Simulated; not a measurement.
## Notes on LaCu2Si2

```
Si La Cu
1.0
     0.00000    4.14961    0.00000
     4.14961    0.00000    0.00000
     2.07480    2.07480   -5.13565
Si La Cu
2 1 2
Direct
  0.38400 0.38400 0.23200
  0.61600 0.61600 0.76800
  0.00000 0.00000 0.00000
  0.75000 0.25000 0.50000
  0.25000 0.75000 0.50000
```

Level: PBE, no spin polarisation; 420 eV; 9×9×9 Γ-centred mesh; fermi-dirac occupations (width 0.1 eV); the program, fixed geometry.

Forces: The largest is on Si1 (and as large on other atoms): 0.79 eV/Å, components (0.00, 0.00, -0.79). It makes 180° with the line to a nearest neighbour, Si2 at 2.38 Å, pointing away from it.
Formation energy: -0.58 eV an atom against the elements' usual phases (free molecules for gases, crystals otherwise, with no correction for O₂ or N₂), so it is bound against them; other compounds may still compete. Relaxing would lower it.
Charges: Bader charges in e: La +1.42, Cu -0.21, Si -0.50. In the mean La gives up most and Si takes most.
Stress: The pressure is -2.5 GPa (compression positive), so with the atoms held at these fractions the cell would first shrink. The principal stresses -3.9, -1.8, -1.8 GPa differ, so its shape would change too.
At the Fermi level: It is a metal, with about 1.4 states/eV a cell as the mean within 0.25 eV of the Fermi level, mostly Si p (38 %), La d (30 %) and Cu d (14 %).

Origin: a known structure type with other elements, at an estimated volume, so it need not be a known compound. Caveats: f levels without a U or exact exchange are poorly placed.

Time and hardware: the run behind this (5 atoms in its input) took 51 s on one thread (processor not recorded). The program was a development build.
